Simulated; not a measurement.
Level of theory: DFT PBE, scalar-relativistic, plane waves, PAW. Several structures of Sc₃Cu were relaxed, and the powder pattern of one of them was computed from 10° to 70° in 2θ (λ = 1.5406 Å; lines under 1 % are left out).

Cu Kα1 powder pattern (kinematic, no thermal factors).
```csv
2θ (°),relative intensity
20.42,4
29.04,4
35.77,100
41.53,48
46.71,2
51.48,2
60.19,29
64.26,1
```

**Question.** Which structure gives it?
A.

Space group P6/mmm (No. 191). a = 5.966 Å, b = 5.966 Å, c = 2.827 Å, α = 90.00°, β = 90.00°, γ = 120.00°
| atom | site | symmetry | x | y | z |
| --- | --- | --- | --- | --- | --- |
| Sc | 3f | mmm | 0.5000 | 0.0000 | 0.0000 |
| Cu | 1a | 6/mmm | 0.0000 | 0.0000 | 0.0000 |

B.

Space group Fm-3m (No. 225). a = 6.902 Å, b = 6.902 Å, c = 6.902 Å, α = 90.00°, β = 90.00°, γ = 90.00°
```json
{"atom": "Sc", "site": "8c", "symmetry": "-43m", "x": "0.2500", "y": "0.7500", "z": "0.7500"}
{"atom": "Sc", "site": "4b", "symmetry": "m-3m", "x": "0.5000", "y": "0.0000", "z": "0.0000"}
{"atom": "Cu", "site": "4a", "symmetry": "m-3m", "x": "0.0000", "y": "0.0000", "z": "0.0000"}
```

C.

Space group Pm-3m (No. 221). a = 4.345 Å, b = 4.345 Å, c = 4.345 Å, α = 90.00°, β = 90.00°, γ = 90.00°
```tsv
atom	site	symmetry	x	y	z
Sc	3c	4/mm.m	0.0000	0.5000	0.5000
Cu	1a	m-3m	0.0000	0.0000	0.0000
```

D.

Space group P-6m2 (No. 187). a = 3.331 Å, b = 3.331 Å, c = 9.125 Å, α = 90.00°, β = 90.00°, γ = 120.00°
| atom | site | symmetry | x | y | z |
| --- | --- | --- | --- | --- | --- |
| Sc | 2i | 3m. | 0.6667 | 0.3333 | 0.2134 |
| Sc | 1d | -6m2 | 0.3333 | 0.6667 | 0.5000 |
| Cu | 1a | -6m2 | 0.0000 | 0.0000 | 0.0000 |

**Answer.** C. Its strongest line, at 2θ = 35.77°, has d = λ/(2 sin θ) = 2.509 Å and is the (1 1 1) reflection of the conventional Pm-3m cell with a = 4.345 Å. The others have their strongest lines at 34.7° (A); 36.8° (B); 36.8° (D).

The cells needn't be stable.
